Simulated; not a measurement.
The cell below belongs to a search over invented structures; it isn't taken from experiment.

Input and command of a plane-wave DFT calculation:

```yaml
crystal:
  lattice:
    - [3.29626567, 0.0, 0.0]
    - [0.0, 3.29626567, 0.0]
    - [0.0, 0.0, 13.98487084]
  atoms:
    - { symbol: Ti, position: [0.0, 0.0, 0.0], spin: 1.0 }
    - { symbol: Si, position: [0.5, 0.5, 0.16666667] }
    - { symbol: Si, position: [0.0, 0.0, 0.33333333] }
    - { symbol: Si, position: [0.5, 0.5, 0.5] }
    - { symbol: Si, position: [0.0, 0.0, 0.66666667] }
    - { symbol: Si, position: [0.5, 0.5, 0.83333333] }
    - { symbol: "N", position: [0.0, 0.0, 0.16666667] }
    - { symbol: "N", position: [0.5, 0.5, 0.33333333] }
    - { symbol: "N", position: [0.0, 0.0, 0.5] }
    - { symbol: "N", position: [0.5, 0.5, 0.66666667] }
    - { symbol: "N", position: [0.0, 0.0, 0.83333333] }
    - { symbol: "N", position: [0.5, 0.5, 0.0] }
basis:
  ecutwfc: 420
kpoints:
  mp_grid: { grid: [6, 6, 2] }
hamiltonian:
  xc: pbe
scf:
  occupations: { method: gaussian, width: 0.1 }
  lower_state_search: "off"
output:
  forces: true
  stress: true
  eigenvalues: true
  populations: true
magnetization:
  spin_polarized: true
relax:
  adjacent_minimum: "off"
  f_tol: 0.04
  max_steps: 70
  cell: { stress_tol: 0.4 }
```

```bash
dft run input.yaml --threads 1 --pin off --max-ram 2560MiB --backend cpu --events-out ev --progress --plain --runs-dir out
```

Processor: Intel(R) Xeon(R) Processor @ 2.50GHz (Skylake/Cascade Lake), 1 thread, on a host shared with other jobs.

Problem. How long does it run, and how much memory does it take?

Solution. About 11 min, peak memory 0.59 GiB. It solves 44 bands at 20 k points (after reduction by symmetry) with about 2111 plane waves (on the last cell), in 145 SCF iterations over 13 ionic steps.
